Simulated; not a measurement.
Below is a relaxed structure of Mg3Cd2O5. The cell was found from a structure generator's guess, not taken from experiment.

Computed with an electronic-structure code, DFT PBE, scalar-relativistic, plane waves, PAW. Cutoff 420 eV, Γ-centred mesh, Gaussian smearing, no spin polarisation.

```cif
data_structure
_symmetry_space_group_name_H-M 'P 1'
_symmetry_Int_Tables_number 1
_cell_length_a 11.4909
_cell_length_b 11.4909
_cell_length_c 11.4909
_cell_angle_alpha 164.049
_cell_angle_beta 164.049
_cell_angle_gamma 22.632
_cell_volume 114.57
loop_
_atom_site_label
_atom_site_type_symbol
_atom_site_fract_x
_atom_site_fract_y
_atom_site_fract_z
_atom_site_occupancy
Mg1 Mg 0.00000 0.00000 0.00000 1
Mg2 Mg 0.59206 0.59206 0.00000 1
Mg3 Mg 0.40794 0.40794 0.00000 1
Cd1 Cd 0.19514 0.19514 0.00000 1
Cd2 Cd 0.80486 0.80486 0.00000 1
O1 O 0.09073 0.09073 0.00000 1
O2 O 0.68965 0.68965 0.00000 1
O3 O 0.31035 0.31035 0.00000 1
O4 O 0.90927 0.90927 0.00000 1
O5 O 0.50000 0.50000 0.00000 1
```

Energies over the elements count from the elements' standard structures at the same level (O₂ as a molecule), with no fitted energy shifts.

Problem. What space group does it have?

Solution. I4/mmm (No. 139), with Mg and Cd ordered on rock salt sites. Conventional cell: a = 3.189 Å, c = 22.535 Å. Around Mg on a site of symmetry 4/mmm lie 2 O at 2.04 Å and 4 O at 2.25 Å; Mg on a site of symmetry 4mm is surrounded by 1 O at 2.07 Å and 5 O at 2.20–2.25 Å; around Cd lie 5 O at 2.26–2.35 Å and 1 O at 2.60 Å; O on a site of symmetry 4mm has 1 Mg at 2.04 Å, 4 Mg at 2.25 Å and 1 Cd at 2.35 Å; 2 more sites not described.

Problem. What is its formation energy per atom?

Solution. −1.933 eV/atom. Whether it is stable depends on the other phases of the system, which aren't compared here.

Problem. Is it a metal?

Solution. No, the gap on the 12×12×12 mesh is 0.81 eV.

The last run used a 12×12×12 mesh for its 10-atom cell and Gaussian smearing of 0.02 eV. Kohn–Sham gaps at this level usually fall short of measured ones. Symmetry constrained the relaxation, so the result can be a saddle point.

Wall time of the runs with 10 atoms in the input, where recorded: PBE single point, 6.8 s; PBE cell relaxation (2 runs), 54 to 60 s each. They ran on 4 threads of Arm Neoverse V1. Launch command: `dft run input.yaml --threads 4 --pin off --max-ram 8192MiB --backend cpu --events-out ev --progress --plain --runs-dir out`. The times give a sense of scale, and aren't a controlled comparison. The hosts were shared, so the times are rough. The program was a development build.
